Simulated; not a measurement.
# Forms of HoAs: one energy to predict

The calculation used an electronic-structure code, DFT PBE, scalar-relativistic, plane waves, PAW, and for the lanthanide a 4f-in-core norm-conserving potential. Settings: cutoff 690 eV, Γ-centred meshes spaced at most about 0.3 Å⁻¹, and about 0.25 Å⁻¹ or finer for metals (2π included), Gaussian smearing. No spin polarisation.

These are static total energies at zero pressure. Rows are sorted by volume; energies count from the lowest form computed. Coordination counts As atoms around Ho (those within 1.25 times the shortest such distance or 1.15 times the sum of covalent radii, 1.27 where that leaves under three; a plus sign parts nearer from farther groups). The table shows 5 of 7 forms computed.

| row | form | source | atoms | coordination | V (Å³/atom) | gap on mesh (eV) | ΔE (meV/atom) |
| --- | --- | --- | --- | --- | --- | --- | --- |
| 1 | tetragonally distorted caesium chloride type, P4/mmm | invented | 2 | Ho 8 | 22.0 | 0 | ? |
| 2 | caesium chloride type, Pm-3m | invented | 2 | Ho 8 | 22.4 | 0 | 493 |
| 3 | Cmmm | invented | 2 | Ho 4+4 | 23.1 | 0 | 419 |
| 4 | rock salt type, Fm-3m | invented, matches a COD cell | 2 | Ho 6 | 24.2 | 0 | 0 |
| 5 | tungsten carbide type, P-6m2 | invented | 2 | Ho 6 | 25.1 | 0 | 305 |

The cell of row 1:

```cif
data_structure
_symmetry_space_group_name_H-M 'P4/mmm'
_symmetry_Int_Tables_number 123
_cell_length_a 3.6911
_cell_length_b 3.6911
_cell_length_c 3.2276
_cell_angle_alpha 90.000
_cell_angle_beta 90.000
_cell_angle_gamma 90.000
_cell_volume 43.97
loop_
_atom_site_label
_atom_site_type_symbol
_atom_site_symmetry_multiplicity
_atom_site_Wyckoff_symbol
_atom_site_fract_x
_atom_site_fract_y
_atom_site_fract_z
_atom_site_occupancy
Ho1 Ho 1 d 0.50000 0.50000 0.50000 1
As1 As 1 a 0.00000 0.00000 0.00000 1
```

Q: Estimate the missing energy, and say where the row ranks.

A: 0.50 eV/atom, which puts it above row 2, the highest in the table. Counting As atoms around Ho, row 1 has Ho 8 and the lowest form (row 4) has Ho 6.

The lowest form is a structure that the Crystallography Open Database (COD) lists.

The k mesh leaves some 4 meV/atom of noise in the energy of each metallic cell. Cells relaxed within their symmetry can be saddle points. Some candidate types were left out of the draw beforehand, so a known form may be missing.

The lanthanide is trivalent by construction, without f bands, f moments or other valences.
